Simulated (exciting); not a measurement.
TePd: optical spectrum with PW91

TePd:

```xyz
2
Lattice="3.5820 0.0000 0.0000 0.0000 3.5820 0.0000 0.0000 0.0000 3.5820" Properties=species:S:1:pos:R:3 pbc="T T T"
Pd    0.0000    0.0000    0.0000
Te    1.7910    1.7910    1.7910
```

Measurements of this composition are mostly on another form, of space group No. 194.

The cell isn't the ideal one: volume scaled by 0.96.

```json
{"Program": "exciting sodium", "Task": "optical spectrum", "Functional": "PW91", "Potentials or basis": "all-electron LAPW+lo, shipped species files, valence relativity iora*", "rgkmax": "8", "k mesh": "7 × 7 × 7, shifted", "Occupations": "gaussian, width 0.136 eV", "Spin": "no spin polarisation", "outputlevel": "normal", "Top of the spectrum (Ha)": "0.8 Ha", "Broadening (Ha)": "0.004 Ha", "Scissor shift (eV)": "1 eV", "gmaxvr (cutoff of density and potential)": "14 1/bohr", "lmaxapw (and lmaxmat)": "10", "lmaxvr": "8", "nempty": "32", "Valence relativity": "iora*", "epsengy": "1e-05 Ha", "epspot": "1e-05 Ha", "maxscl": "60", "Muffin-tin radii": "Pd 2.3, Te 2.3 bohr"}
```

```
All electrons inside the program's atomic spheres : Pd 44.18; Te 48.89 (radii Pd 2.3, Te 2.3 bohr)
Density of states at the Fermi level              : 0.64 states/eV per cell
```

Levels at points of the mesh, in eV from the Fermi level:
```csv
k point,band 13,band 14,band 15,band 16,band 17,band 18,band 19,band 20,band 21,band 22
"(0.50, 0.50, 0.50)",-5.21,-1.63,-1.63,0.34,0.34,0.34,1.95,1.95,1.95,3.79
```

Dielectric function (mean over the directions given):
```tsv
energy (eV)	real part	imaginary part
0.33	15.38	0.10
0.76	16.13	0.28
1.31	18.50	0.77
1.74	23.82	2.86
2.29	29.77	16.55
2.83	20.98	30.99
3.27	5.16	11.04
3.81	-3.47	15.30
4.25	3.80	17.90
4.79	-6.40	17.89
5.33	-6.15	5.37
5.77	-4.79	8.28
6.31	-1.02	4.50
6.75	-2.05	3.65
7.29	0.04	4.01
7.84	-1.38	3.65
8.27	-1.33	2.93
8.82	-1.06	3.07
9.36	-0.51	2.77
9.80	-0.26	2.26
10.34	-0.23	3.55
10.78	-1.46	3.31
11.32	-1.33	2.27
11.86	-0.76	1.83
12.30	-0.49	1.82
12.84	-0.60	1.16
13.28	-0.18	1.70
13.82	-0.74	1.45
14.37	-0.58	0.83
14.80	-0.24	0.72
15.35	-0.21	0.70
15.89	-0.02	0.57
16.33	0.32	0.80
16.87	0.23	0.96
17.31	0.17	0.83
17.85	0.15	0.67
18.39	0.18	0.66
18.83	0.24	0.74
19.37	0.22	0.84
19.92	0.23	0.55
```

Run time: 43 s on 1 thread of Intel(R) Xeon(R) Platinum 8488C (Sapphire Rapids) (shared host), peak memory 0.39 GiB.

Caveat: the intraband (Drude) term of the metal is left out; the scissor shift is a trial value, not fitted to this crystal; spectra need much finer meshes, so this one isn't converged; independent-particle spectra lack excitons. Spin-orbit coupling is left out, which matters for the levels of Te.
